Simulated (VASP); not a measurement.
Ni5C2, a slab with vacuum:

```xyz
7
Lattice="2.4920 0.0000 0.0000 -1.2460 2.1581 0.0000 0.0000 0.0000 23.8360" Properties=species:S:1:pos:R:3 pbc="T T T"
Ni    0.0000    0.0000    6.5000
Ni    0.0000    1.4388    8.5340
Ni    1.2460    0.7194   10.5680
Ni    0.0000    0.0000   12.6020
Ni    0.0000    1.4388   14.6360
C     0.0000    1.4388   17.3360
C     1.2460    0.7194   17.3360
```

The cell was built by a generator and needn't be a form met in nature.

Base run:

| Item | Value |
| --- | --- |
| Program | VASP 6.6.1 |
| Functional | PBE |
| Potentials or basis | VASP PAW PBE potentials, release 64 (Ni, C) |
| Cutoff | 520 eV |
| k mesh | 12 × 12 × 1 |
| Occupations | fermi-dirac, width 0.05 eV |
| Spin | collinear spin, ferromagnetic start |
| Starting moments | [1.0, 1.0, 1.0, 1.0, 1.0, 0.0, 0.0] μB |

Its results: band gap on the k mesh none (metal or under the smearing width); net moment 3.44 μB per cell; site moments Ni +0.71, +0.72, +0.69, +0.68; C -0.01, +0.01 μB; largest force 0.229 eV/Å.

Q: The run is repeated on the same cell with these changes: functional from PBE to LDA; potentials or basis from VASP PAW PBE potentials, release 64 (Ni, C) to VASP PAW LDA potentials, release 64 (Ni, C). What comes out?

A: Band gap on the k mesh none (metal or under the smearing width); net moment 3.19 μB per cell; site moments Ni +0.64, +0.66, +0.61; C -0.00, +0.01 μB; largest force 0.726 eV/Å.

Wall times with 7 atoms in the input: LDA single point, 11 min; PBE single point, 12 min. They ran on one MPI rank of Intel Xeon Platinum 8488C (Sapphire Rapids). Launch command: `mpirun -np 1 vasp_std > vasp.out`. This isn't a like-for-like benchmark. The hosts were shared with other jobs, which can slow a run.
